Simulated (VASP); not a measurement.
# CdS: relaxation of the cell, by functional

CdS, P6_3mc (no. 186), 4 atoms in the cell.

| Functional | Volume (A^3) | Pressure left (GPa) | Ionic steps | SCF steps in all | Time (s) |
|---|---|---|---|---|---|
| HCTH407 | 109.528 | 0.00 | 5 | 48 | 104 |
| TH-FL | 96.005 | -0.02 | 6 | 49 | 102 |
| Slater-Wigner | 99.005 | 0.01 | 5 | 41 | 80 |
| B97-GGA1 | 105.751 | 0.00 | 5 | 51 | 104 |

## Input of the first row

INCAR:
```
ALGO = Normal
EDIFF = 1E-7
EDIFFG = -0.01
ENCUT = 600
GGA = LIBXC
GGA_COMPAT = F
IBRION = 2
ISIF = 3
ISMEAR = 0
LASPH = T
LCHARG = F
LIBXC1 = GGA_XC_HCTH_407
LREAL = F
LWAVE = F
NELM = 100
NSW = 40
PREC = Accurate
SIGMA = 0.02
```

KPOINTS:
```
k-points
0
Gamma
  6 6 4
```

POSCAR:
```
CdS
1.0
    4.1500000000      0.0000000000      0.0000000000
   -2.0750000000      3.5940054257      0.0000000000
    0.0000000000      0.0000000000      6.7370000000
Cd S
2 2
Direct
    0.6666666667      0.3333333333      0.5000000000
    0.3333333333      0.6666666667      0.0000000000
    0.6666666667      0.3333333333      0.8750000000
    0.3333333333      0.6666666667      0.3750000000
```

Commands:
```
cat potpaw_PBE.64/Cd/POTCAR potpaw_PBE.64/S/POTCAR > POTCAR
mpirun -np 1 vasp_std > vasp.out
```

Changes of the last row against the first:
```
- LIBXC1 = GGA_XC_HCTH_407
+ LIBXC1 = GGA_XC_B97_GGA1
```

VASP 6.6.1 took 104 s on 1 core (Intel Xeon 6975P-C (Granite Rapids)), a shared host.
